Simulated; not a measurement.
**Strain and the gap of ZnO (zincblende)**

ZnO (zincblende), relaxed with r2SCAN in a plane-wave code. The symmetry is F-43m (No. 216, cubic); conventional cell a = 4.553 Å, 11.80 Å³ an atom. Zn has 4 O at 1.97 Å; O has 4 Zn at 1.97 Å.

The axes x, y and z are those of this cell:
```yaml
crystal:
  lattice:
    - [0.00000, 2.27639, 2.27639]
    - [2.27639, 0.00000, 2.27639]
    - [2.27639, 2.27639, 0.00000]
  atoms:
    - { symbol: Zn, position: [0.00000, 0.00000, 0.00000] }
    - { symbol: O, position: [0.25000, 0.25000, 0.25000] }
```

Unstrained: With PBE the gap is 0.698 eV and direct, at Γ. r2SCAN gives a direct gap of 1.129 eV at Γ. HSE06 gives a direct gap of 2.406 eV at Γ. Meshes: PBE 10×10×10, r2SCAN 10×10×10, HSE06 6×6×6. Strains are changes of length per length. After each strain the atoms were relaxed again with r2SCAN within the symmetry that the strain leaves, so tilts or polar shifts that break it weren't tested; points keep the names that they have in the unstrained zone. No spin polarisation. The prototype was imposed, so other structures may be more stable.

Changes of the least gap in eV (an overlap counts as a negative gap):
```csv
strain,volume change (%),space group,PBE,r2SCAN,HSE06,"energy rise, r2SCAN (meV/atom)"
"epitaxial +1.15 % in the plane normal to [111], free normal strain -0.99 %",+1.3,R3m,-0.045,-0.045,-0.057,2.5
isotropic +3.65 % on every length,+11.4,F-43m,-0.149,-0.160,-0.241,58.7
uniaxial -4.97 % along [111],-5.0,R3m,+0.032,+0.042,+0.058,21.8
```

Epitaxial +1.15 % in the plane normal to [111], free normal strain -0.99 %. HSE06: the gap goes from 2.406 to 2.349 eV (-0.057 eV); with r2SCAN the top three valence levels at Γ, degenerate before, become 1+2 from the top over 35 meV. Stress change with r2SCAN, compression positive: xx -1.94, yy -1.94, zz -1.94, xy +0.97, xz +0.97, yz +0.97 GPa.

Isotropic +3.65 % on every length. HSE06: the gap goes from 2.406 to 2.165 eV (-0.241 eV). Stress change with r2SCAN, compression positive: xx -12.74, yy -12.74, zz -12.74 GPa. For HSE06, dE_g/d ln V = -2.2 eV over this step.

Uniaxial -4.97 % along [111], other directions held. HSE06: the gap goes from 2.406 to 2.464 eV (+0.058 eV); with r2SCAN the top three valence levels at Γ, degenerate before, become 1+2 from the top over 34 meV. Stress change with r2SCAN, compression positive: xx +8.10, yy +8.10, zz +8.10, xy +1.89, xz +1.89, yz +1.89 GPa.

The meshes of the hybrids are coarse, so their gaps aren't converged to the digits shown.

The splittings at Γ are without spin-orbit coupling, which regroups them where it is of like size or larger.

Wall times with 2 atoms in the input: PBE single point (4 runs), 0.68 to 1.3 s each; r2SCAN single point (4 runs), 1.5 to 2.7 s each; HSE06 single point (4 runs), 14 to 26 s each. They ran on 2 to 4 threads of Arm Neoverse V1 (where recorded). Launch command of the longest: `dft run input.yaml --threads 2 --pin off --max-ram 2211MiB --backend cpu --events-out ev --progress --plain --runs-dir out`. The times give a sense of scale, and aren't a controlled comparison. Some hosts were shared, so the times are rough. The program was a development build.
